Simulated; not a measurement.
Computed with DFT PBE, scalar-relativistic, plane waves, PAW. All cells share a 420 eV cutoff and Γ-centred k meshes spaced about 0.3 Å⁻¹ or finer (0.25 for metals, 2π included). Collinear spin where magnetic atoms keep a moment.

These are static total energies at zero pressure.

Two relaxed structures of Mn₂VO₃:

A. (opposed, unequal moments up to 2.5 μB) Space group P4/mmm (No. 123), tetragonal, a = 3.887 Å, c = 3.978 Å. Mn has 4 O at 1.94–1.99 Å, 4 Mn at 2.75 Å and 4 V at 2.78 Å; around V lie 4 O at 1.94 Å and 8 Mn at 2.78 Å; O on a site of symmetry 4/mmm is surrounded by 4 Mn at 1.94 Å; around O on a site of symmetry mmm lie 2 V at 1.94 Å and 2 Mn at 1.99 Å.

B. (opposed, unequal moments up to 3.6 μB) Space group P4mm (No. 99), tetragonal, a = 2.821 Å, c = 7.790 Å. Mn on its first site has 4 O at 2.00 Å and 1 O at 2.33 Å; Mn on its second site has 1 V at 1.93 Å and 4 O at 2.06 Å; around V lie 1 Mn at 1.93 Å and 4 O at 2.05 Å; O on its first site is surrounded by 4 Mn at 2.06 Å and 1 Mn at 2.33 Å; around O on its second site lie 4 V at 2.05 Å; 1 more site not described.

**Question.** Which would you expect to be lower, and how large is the difference?

**Answer.** A is lower, by 147 meV/atom. A has space group P4/mmm (No. 123), 10.0 Å³/atom and no gap on its mesh; B has space group P4mm (No. 99), 10.3 Å³/atom and no gap. Counting O atoms around Mn and V (those within 1.25 times the shortest such distance or 1.15 times the sum of covalent radii; a plus sign parts nearer from farther groups; a slash parts the counts of unlike sites), A has Mn 4, V 4 and B has Mn 4/4+1, V 4. The denser one is the lower, and pressure would at first widen the difference. Both come from trial cells of a structure search.

No Hubbard U is applied to the open shell of Mn and V. The magnetic state reached may not be the lowest. In such compounds a missing gap is often an artefact of a semilocal functional without U, since the open shell pins the Fermi level. Cells relaxed within their symmetry can be saddle points. Some candidate types were left out of the draw beforehand, so a known form may be missing.

Wall times, where recorded: PBE cell relaxation (2 runs, 6 atoms), 3.4 to 5.5 min each on one thread; PBE phonon run, 30 min on 3 threads. They ran on Intel Xeon at 2.7 GHz. Launch command of the longest: `dft run input.yaml --threads 3 --pin off --max-ram 7680MiB --backend cpu --events-out ev --progress --plain --runs-dir out`. This isn't a like-for-like benchmark. The hosts were shared with other jobs. The program was a development build.
